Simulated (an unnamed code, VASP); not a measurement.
**Cross-check of Al31O48 (V_Al) between VASP and the unnamed code**

Aim: how closely do two programs agree when they are given the same cell, functional and k mesh? The cell is taken from a series of runs on this material, whose earlier steps may have relaxed, scaled, displaced or heated it; both programs get it as it stands.

Program: the unnamed code. Level of theory: plane waves, with VASP 6.6.1 beside it; PBE0. Results are calculated unless marked as measured.

In doubt: the hybrid run may have settled on a false gap or state, so the values of those runs are not to be relied on.

### 1. The structure

The cell holds 79 atoms: 31 Al and 48 O. Cell: a = 10.362 Å, b = 10.362 Å, c = 10.362 Å, α = 55.3°, β = 55.3°, γ = 55.3°. It derives from Al2O3 (Al2O3 (R-3c)). Nearest the centre at fractional (0.426, 0.426, 0.426): O47 at 2.05 Å, O58 at 2.05 Å, O38 at 2.05 Å, O61 at 2.13 Å, O48 at 2.13 Å, O39 at 2.13 Å, Al2 at 2.52 Å, Al27 at 2.73 Å.

### 2. The unnamed code: single point, PBE0

The unnamed code runs on its default PAW (the set named soft_2) files.

A single point takes one fixed geometry, so differences don't come from the geometry; what else differs is listed under the comparison.

The input, input.yaml:

```yaml
crystal:
  lattice:
    - [4.80874891, 2.77633251, 8.74912666]
    - [-4.80874891, 2.77633251, 8.74912666]
    - [0.0, -5.55266492, 8.74912669]
  atoms:
    - { symbol: Al, position: [0.17584529057, 0.17599817339, 0.17667669701] }
    - { symbol: Al, position: [0.32973001338, 0.3298803892, 0.33058886072] }
    - { symbol: Al, position: [0.07360785361, 0.07381440935, 0.07439915293] }
    - { symbol: O, position: [0.27843064592, 0.47155679243, 0.12600365003] }
    - { symbol: O, position: [0.37430650173, 0.22174342316, 0.0287390572] }
    - { symbol: O, position: [0.12519553657, 0.27865268441, 0.47215217318] }
    - { symbol: O, position: [0.47139921342, 0.12536586755, 0.27920261385] }
    - { symbol: O, position: [0.22154357193, 0.02811971037, 0.37514553912] }
    - { symbol: O, position: [0.02793654597, 0.37453436429, 0.22232901709] }
    - { symbol: Al, position: [0.42433468647, 0.42739909831, 0.92789342415] }
    - { symbol: Al, position: [0.17159880257, 0.17524634761, 0.67990830799] }
    - { symbol: Al, position: [0.32437863754, 0.32127030402, 0.82640430595] }
    - { symbol: Al, position: [0.07534836033, 0.07404776379, 0.57343828752] }
    - { symbol: O, position: [0.25853674992, 0.47494728165, 0.64411687007], spin: 1.0 }
    - { symbol: O, position: [0.36938084644, 0.20888319049, 0.53473033202] }
    - { symbol: O, position: [0.12365974186, 0.27820535475, 0.97344698023] }
    - { symbol: O, position: [0.4707010566, 0.12490291167, 0.77893579805] }
    - { symbol: O, position: [0.22047011615, 0.02678751726, 0.8768157459] }
    - { symbol: O, position: [0.02692785972, 0.37572878852, 0.72186654874] }
    - { symbol: Al, position: [0.42717779198, 0.92724706247, 0.42514181406] }
    - { symbol: Al, position: [0.17501175174, 0.67933018869, 0.17232491602] }
    - { symbol: Al, position: [0.32104601128, 0.82572520977, 0.32521359748] }
    - { symbol: Al, position: [0.07383909652, 0.57283423197, 0.07610628146] }
    - { symbol: O, position: [0.27799449928, 0.97280094298, 0.12450563226] }
    - { symbol: O, position: [0.37549063819, 0.72126475976, 0.02774982671] }
    - { symbol: O, position: [0.12465587522, 0.77835268742, 0.47152097968] }
    - { symbol: O, position: [0.47469567557, 0.64343935415, 0.25943043618], spin: 1.0 }
    - { symbol: O, position: [0.20856552327, 0.53419477641, 0.37018614501] }
    - { symbol: O, position: [0.02658365299, 0.87621698899, 0.22128965266] }
    - { symbol: Al, position: [0.42622582565, 0.92508151047, 0.92560175817] }
    - { symbol: Al, position: [0.17628951077, 0.67728044569, 0.67712237907] }
    - { symbol: Al, position: [0.32548993149, 0.8233473212, 0.82352838293] }
    - { symbol: Al, position: [0.08342764838, 0.570334079, 0.56671738894] }
    - { symbol: O, position: [0.27697992381, 0.96768222081, 0.62641779983] }
    - { symbol: O, position: [0.37540618921, 0.72078293361, 0.52689125024] }
    - { symbol: O, position: [0.12475171898, 0.77883813732, 0.97182655257] }
    - { symbol: O, position: [0.47184265897, 0.62488648096, 0.77808078026] }
    - { symbol: O, position: [0.22129433639, 0.5297063404, 0.87743327856] }
    - { symbol: O, position: [0.02800769617, 0.87546081642, 0.72237059692] }
    - { symbol: Al, position: [0.92709498312, 0.42454172164, 0.4279876381] }
    - { symbol: Al, position: [0.67909467021, 0.1717440114, 0.17580972982] }
    - { symbol: Al, position: [0.82560125796, 0.32461220596, 0.32186733841] }
    - { symbol: Al, position: [0.57260639772, 0.07551417637, 0.07465132798] }
    - { symbol: O, position: [0.77812049333, 0.47090718212, 0.12551051494] }
    - { symbol: O, position: [0.87598926903, 0.22066353947, 0.02742554796] }
    - { symbol: O, position: [0.64329974324, 0.25878552615, 0.47550194922], spin: 0.0 }
    - { symbol: O, position: [0.97263974538, 0.12388554646, 0.27882925561] }
    - { symbol: O, position: [0.72105769673, 0.0271812921, 0.37628884317] }
    - { symbol: O, position: [0.53390789602, 0.36960562113, 0.20946556152], spin: 1.0 }
    - { symbol: Al, position: [0.92478017109, 0.42641929252, 0.92567789025] }
    - { symbol: Al, position: [0.67633097026, 0.17648898435, 0.6778673816] }
    - { symbol: Al, position: [0.82275237142, 0.32567829532, 0.82390446746] }
    - { symbol: Al, position: [0.56587330558, 0.08371168722, 0.57089954864] }
    - { symbol: O, position: [0.77728922795, 0.47205372454, 0.62548015761] }
    - { symbol: O, position: [0.8766553893, 0.22150152354, 0.53028515543] }
    - { symbol: O, position: [0.62562780473, 0.27714684172, 0.96830745123] }
    - { symbol: O, position: [0.97105391164, 0.12494240617, 0.77944581533] }
    - { symbol: O, position: [0.72155083267, 0.02822484942, 0.87606312768] }
    - { symbol: O, position: [0.52609887372, 0.37559209022, 0.72138235222] }
    - { symbol: Al, position: [0.9248484503, 0.92502270683, 0.42705390452] }
    - { symbol: Al, position: [0.67702480075, 0.67652762843, 0.17708679877] }
    - { symbol: Al, position: [0.82312694777, 0.82296780886, 0.32631631118] }
    - { symbol: Al, position: [0.57006111241, 0.56617022193, 0.08427482422] }
    - { symbol: O, position: [0.77868109358, 0.97121159513, 0.12554173114] }
    - { symbol: O, position: [0.87524607374, 0.72175199413, 0.02884478498] }
    - { symbol: O, position: [0.624690813, 0.77748823138, 0.47262643648] }
    - { symbol: O, position: [0.96751965269, 0.62583139447, 0.2777572986] }
    - { symbol: O, position: [0.72060105696, 0.52629942501, 0.37618759708] }
    - { symbol: O, position: [0.52948756741, 0.87682893115, 0.22209215496] }
    - { symbol: Al, position: [0.92646487492, 0.92665131076, 0.92723441434] }
    - { symbol: Al, position: [0.6765196163, 0.6767227742, 0.67738482406] }
    - { symbol: Al, position: [0.82491461406, 0.82514201531, 0.825751763] }
    - { symbol: Al, position: [0.57348272076, 0.57368655925, 0.57426231925] }
    - { symbol: O, position: [0.7789903482, 0.97027845663, 0.62640036524] }
    - { symbol: O, position: [0.87551530996, 0.72130954257, 0.52875681826] }
    - { symbol: O, position: [0.62558439002, 0.77922614014, 0.97088059284] }
    - { symbol: O, position: [0.97003773202, 0.62579459708, 0.77983624244] }
    - { symbol: O, position: [0.72103718611, 0.52813140909, 0.87640395875] }
    - { symbol: O, position: [0.52793847268, 0.87576120127, 0.72189199813] }
  host:
    repeats: [2, 2, 2]
    atoms:
      - { symbol: Al, position: [0.85214813, 0.85214813, 0.85214813] }
      - { symbol: Al, position: [0.35214813, 0.35214813, 0.35214813] }
      # ... 8 more atoms of the perfect host
  symmetry: { detect: false }
basis:
  ecutwfc: 420
  xc_grid: 2
hamiltonian:
  xc: pbe0
kpoints:
  mp_grid: { grid: [1, 1, 1] }
magnetization:
  spin_polarized: true
  initial_magnetization: 3
  spin_locking: { lock_magnetization: hard }
scf:
  occupations: { method: fixed }
  max_iter: 100
  lower_state_search: "off"
output:
  forces: true
```

Command:

```
$ dft run input.yaml --threads 4 --pin off --max-ram 14131MiB --backend cpu --events-out ev --progress --plain --runs-dir out
```

Numbers of over 12 decimals in the logs are rounded to 6 here.

The log of the run:

```text
Engine: dft, aarch64-unknown-linux-gnu
Pseudopotentials: kind: paw
Pseudopotential: Al, paw, valence charge 3, recommended cutoff 420 eV (normal), Al.paw
Pseudopotential: O, paw, valence charge 6, recommended cutoff 420 eV (normal), O.paw
Functional definition: PBE0
  parameter a = 0.25
  parameter kappa = 0.804
  parameter beta = 0.066725
  exchange = (1 - a)*pbe_x(kappa = kappa, mu = beta*pi^2/3) + a*exact_x
  correlation = pbe_c(beta = beta)
davidson cushion auto → on  (no smearing: the cushion is to keep the highest requested band from converging to the state above it; pin scf.eigensolver.cushion to override)
Crystal: 79 atoms, lattice volume = 700.841 Å³
Basis set: ecut = 420 eV, 13757 PW (Γ), exchange–correlation on 144×144×144 points (8 copies of the dense FFT grid, shifted against one another)
Bands: 271, of which v1, the nominal top of the filled ones, is band 191 counted from 1 (190 counted from 0)
Symmetry: 1 space group operations
k-points: 1
Non-local potential: Al, projectors of the file, l = 0: 2, l = 1: 2, l = 2: 1
Non-local potential: O, projectors of the file, l = 0: 2, l = 1: 2, l = 2: 1
PAW form: soft (Blöchl's): semilocal exchange-correlation on the pseudo side does not see the compensation charge
PAW frozen core: Al, regenerated for the run's functional, and the local potential with it (the file was generated under x = pbe(κ = 0.804, μ = 0.219515), c = pbe(β = 0.066725))
PAW frozen core: O, regenerated for the run's functional, and the local potential with it (the file was generated under x = pbe(κ = 0.804, μ = 0.219515), c = pbe(β = 0.066725))
PAW one-centre angular grid: Al, 110 points (default); XC on 64 Gauss nodes
PAW one-centre angular grid: O, 110 points (default); XC on 64 Gauss nodes
Initial density: superposition of atomic densities (chi_scale 0.1, normalization cell, long waves kept (reshape's long-wave potential 0.15 eV rms))
Starting moments: Σ|m| = 3 μB on 3 of 79 sites
Initial wavefunctions: pseudopotential atomic-orbital guess
Functional: x = pbe(κ = 0.804, μ = 0.219515), c = pbe(β = 0.066725), warm-up for x = 0.75 pbe(κ = 0.804, μ = 0.219515) + 0.25 exact, c = pbe(β = 0.066725)
iter 1 solved again at ethr=2.85e-2 eV; its pass at ethr=1.00e-1 eV (dr2=1.08e2 eV) is discarded
SCF iter   1: F=—  HF=-44035.836490 eV  |F-HF|=—  |Δ(HF+E_count)|=         —  Δρ=6.50e-2 (↑6.32e-2 ↓6.50e-2)  dr2=1.08e2  dr2_m=1.10e0  M=3.000 μB ∫|m|=3.156 μB  β_m=0.30  ethr=2.85e-2  ⟨swp⟩=3.5  Hψ=3239  notcnv=0
preconditioner: auto → none  [insulator: Δε(μ)=0.269 eV  Ē_g=17.876 eV  n_scr=174 (ndim 8)  ℏωp=27.4 eV  f_vac=0.000]
SCF iter   2: F=—  HF=-44009.736753 eV  |F-HF|=—  |Δ(HF+E_count)|=    2.61e1  Δρ=4.91e-2 (↑2.24e-2 ↓4.91e-2)  dr2=2.73e1  dr2_m=3.43e0  M=3.000 μB ∫|m|=3.358 μB  β_m=0.33  ethr=2.83e-2  ⟨swp⟩=6.0  Hψ=1269  notcnv=0
SCF iter   3: F=—  HF=-44011.066940 eV  |F-HF|=—  |Δ(HF+E_count)|=    1.33e0  Δρ=3.42e-2 (↑2.24e-2 ↓3.42e-2)  dr2=2.32e1  dr2_m=7.02e-1  M=3.000 μB ∫|m|=3.198 μB  β_m=0.29  ethr=7.16e-3  ⟨swp⟩=7.0  Hψ=1487  notcnv=0
SCF iter   4: F=—  HF=-44007.737227 eV  |F-HF|=—  |Δ(HF+E_count)|=    3.33e0  Δρ=2.36e-2 (↑1.35e-2 ↓2.36e-2)  dr2=6.38e0  dr2_m=6.60e-1  M=3.000 μB ∫|m|=3.216 μB  β_m=0.35  ethr=6.09e-3  ⟨swp⟩=3.0  Hψ=1214  notcnv=0
SCF iter   5: F=—  HF=-44008.198781 eV  |F-HF|=—  |Δ(HF+E_count)|=   4.62e-1  Δρ=3.11e-2 (↑9.83e-3 ↓3.11e-2)  dr2=1.12e1  dr2_m=1.28e0  M=3.000 μB ∫|m|=3.266 μB  β_m=0.28  ethr=1.68e-3  ⟨swp⟩=4.0  Hψ=1328  notcnv=0
SCF iter   6: F=—  HF=-44007.685237 eV  |F-HF|=—  |Δ(HF+E_count)|=   5.14e-1  Δρ=1.35e-2 (↑3.10e-3 ↓1.35e-2)  dr2=2.00e0  dr2_m=2.63e-1  M=3.000 μB ∫|m|=3.229 μB  β_m=0.23  ethr=1.68e-3  ⟨swp⟩=3.0  Hψ=1196  notcnv=0
SCF iter   7: F=—  HF=-44007.476606 eV  |F-HF|=—  |Δ(HF+E_count)|=   2.09e-1  Δρ=1.26e-2 (↑2.50e-3 ↓1.26e-2)  dr2=1.50e0  dr2_m=2.55e-1  M=3.000 μB ∫|m|=3.219 μB  β_m=0.34  ethr=5.25e-4  ⟨swp⟩=3.5  Hψ=1220  notcnv=0
SCF iter   8: F=—  HF=-44007.590527 eV  |F-HF|=—  |Δ(HF+E_count)|=   1.14e-1  Δρ=1.56e-2 (↑2.51e-3 ↓1.56e-2)  dr2=2.67e0  dr2_m=3.49e-1  M=3.000 μB ∫|m|=3.223 μB  β_m=0.24  ethr=3.93e-4  ⟨swp⟩=3.0  Hψ=1223  notcnv=0
SCF iter   9: F=—  HF=-44007.494643 eV  |F-HF|=—  |Δ(HF+E_count)|=   9.59e-2  Δρ=1.23e-2 (↑1.83e-3 ↓1.23e-2)  dr2=1.61e0  dr2_m=2.10e-1  M=3.000 μB ∫|m|=3.218 μB  β_m=0.20  ethr=3.93e-4  ⟨swp⟩=2.0  Hψ=1194  notcnv=0
SCF iter  10: F=—  HF=-44007.415296 eV  |F-HF|=—  |Δ(HF+E_count)|=   7.93e-2  Δρ=6.20e-3 (↑1.25e-3 ↓6.20e-3)  dr2=2.99e-1  dr2_m=6.92e-2  M=3.000 μB ∫|m|=3.210 μB  β_m=0.25  ethr=3.93e-4  ⟨swp⟩=2.0  Hψ=1194  notcnv=0
SCF iter  11: F=—  HF=-44007.407881 eV  |F-HF|=—  |Δ(HF+E_count)|=   7.41e-3  Δρ=3.66e-3 (↑1.10e-3 ↓3.66e-3)  dr2=8.90e-2  dr2_m=2.57e-2  M=3.000 μB ∫|m|=3.207 μB  β_m=0.31  ethr=7.84e-5  ⟨swp⟩=2.0  Hψ=1194  notcnv=0
[...]
E sigma→0 (E₀):  -44025.154360 eV
Fermi energy:    6.102983 (↑ 5.528013, ↓ 6.102983) eV
--- Per-component energies (eV) ---
  E_band       = -534.222266
  E_kinetic    = 9433.723316
  E_local      = -16316.256500  (includes V_loc(G=0)·N_el)
  E_nonlocal   = 2522.944758
  E_hartree    = 6037.192266
  E_xc         = -3752.429195
  E_vxc        = -4275.701090  (∫ρ·V_xc dr)
  E_exx        = -1237.393934  (= α·E_x^exact, valence–valence)
  E_paw        = -21979.373597  (= ΣΔE_a)
  E_vpaw       = -1498.649179  (= ΣTr[D̂ρ^β])
  E_aug_tail   = 0.119925  (compensation charges beyond the density's cutoff)
  E_ewald      = -18731.099995
  E_core_change = -2.581403  (= ΣΔE_core)
  E_smearing   = -0.000000  (= −TS)
  E_closure    = 0.000000  (closes the sum)
  Σ components = -44025.154360   (vs F -44025.154360, Δ=7.28e-12)
--- Forces (eV/Å), atoms counted from 1 ---
  atom   1  Al    -0.00263502     0.00106848     0.14656057
  atom   2  Al     0.00339528    -0.01164386     0.11912929
  atom   3  Al     0.00003217    -0.00295678    -0.16152177
  atom   4  O     -0.18958922     0.16260116    -0.15262738
  atom   5  O     -0.06857071     0.10935960    -0.16978427
  atom   6  O     -0.04611321    -0.24830153    -0.15723680
  atom   7  O      0.23425963     0.08734204    -0.15702329
  atom   8  O      0.12875249     0.00575552    -0.17195691
  atom   9  O     -0.05803228    -0.11396694    -0.16955529
  atom  10  Al     0.07914028    -0.21513234     0.27531744
  atom  11  Al     0.18748849     0.24330104    -0.19060065
  atom  12  Al     0.49085012    -0.75321303     0.52612837
  atom  13  Al     0.10991487     0.08176372     0.31194452
  atom  14  O     -0.18762351    -0.11910063    -0.09966326
  atom  15  O      0.05556808     0.00025580     0.28468581
  atom  16  O      0.00433570     0.15926567     0.02016845
  atom  17  O     -0.05573102     0.30008675     0.11086652
  atom  18  O      0.05362915    -0.05095719     0.12218532
  atom  19  O     -0.04130511    -0.00409648     0.25522369
  atom  20  Al    -0.22771968     0.04232162     0.28310885
  atom  21  Al     0.10813270    -0.27033427    -0.19173357
  atom  22  Al    -0.89171795    -0.04169674     0.52828076
  atom  23  Al     0.01410942    -0.13806438     0.31110325
  atom  24  O      0.13180575    -0.07931391     0.02114870
[...]
atom  72  Al     0.00061947    -0.00139132     0.28531643
  atom  73  Al     0.00102460     0.00071326     0.40009785
  atom  74  O     -0.46265688     0.30156365     0.00376215
  atom  75  O     -0.04837946     0.02281772     0.10198339
  atom  76  O     -0.02769699    -0.54435355     0.00119564
  atom  77  O      0.48996137     0.25032000     0.00202799
  atom  78  O      0.04676605     0.03482013     0.10016382
  atom  79  O      0.00800826    -0.05753172     0.09989001
  max |Σ_I F_I| component: 1.81e-5 eV/Å
--- Band table (eV) ---
  k-point 0 ↑: bands = [... 187 lower, 5.3244, 5.3286, 5.4744, 5.5193, 5.5280, 13.9937]
  k-point 0 ↓: bands = [... 187 lower, 6.1008, 6.1030, 7.4593, 7.8865, 7.8902, 14.0294]
  guard bands above this table: 78 of the run's 271 bands. The solve was not asked for them (output.publish_guard_bands: true or output.eigenvalues: true publishes all)
```

The job ended after 7.3 min (4 threads of Arm Neoverse V1, shared host; peak memory 2.5 GiB).

(Continued in part 2 of 2.)

[Lines on the potential files, build, host, timing and source positions are cut from VASP's logs without a mark.]

[Logs are printed without paths, hosts, clocks, repeated set-up lines and the standing remarks that a program may print on its own settings, such as how far it seeks lower states.]

[Hosts, paths, dates, database ids (printed as entryN), source tags and the programs' standing remarks are cut or masked in the printed files.]

[VASP runs that did not converge can be left out without a line of their own.]
